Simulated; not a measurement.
**Cd₄TeSe₃: rattling a relaxed structure**

It was reached by relaxing an invented guess, and it needn't be the stable form of this composition.

These are results of DFT PBE, scalar-relativistic, plane waves, PAW, not measurements. Cutoff 420 eV; k points 8×8×4 on the computed 8-atom cell (Γ-centred); Gaussian smearing, width 0.02 eV; no spin polarisation.

The cell below (8 atoms, space group P-4m2 (No. 115)) is relaxed within its symmetry.

```
Cd Te Se
1.0
     4.46397    0.00000    0.00000
     0.00000    4.46397    0.00000
     0.00000    0.00000   12.55936
Cd Te Se
4 1 3
Cartesian
  2.2320 0.0000 10.8179
  0.0000 2.2320 1.7414
  2.2320 0.0000 4.7722
  0.0000 2.2320 7.7872
  0.0000 0.0000 0.0000
  2.2320 2.2320 3.2602
  0.0000 0.0000 6.2797
  2.2320 2.2320 9.2991
```

For the test it was strained at random (σ = 1.5 % a component), the atoms were moved at random (σ = 0.10 Å), and all was relaxed again on a coarse 4×4×1 mesh (in the run’s order of axes) with 0.10 eV smearing, with no symmetry imposed.

These runs have no spin–orbit coupling, which can matter for Te.

**Question.** Is the structure stable against such a distortion?

**Answer.** It returns, within 1 meV/atom of the unmoved cell on that mesh and with the same symmetry when read at 0.1 Å (C2 at 0.01 Å, so small strains and shifts remain). So it is stable against the distortions that fit this cell and that this random move excites. Modes that don't fit the cell aren't tested.

Wall time of the runs with 8 atoms in the input, where recorded: PBE single point, 2 s; PBE cell relaxation (2 runs), 23 to 29 s each. They ran on 4 threads of Intel Xeon 6975P-C (Granite Rapids). Launch command: `dft run input.yaml --threads 4 --pin off --max-ram 8192MiB --backend cpu --events-out ev --progress --plain --runs-dir out`. The times give a sense of scale, and aren't a controlled comparison. The hosts were shared with other jobs. The program was a development build.
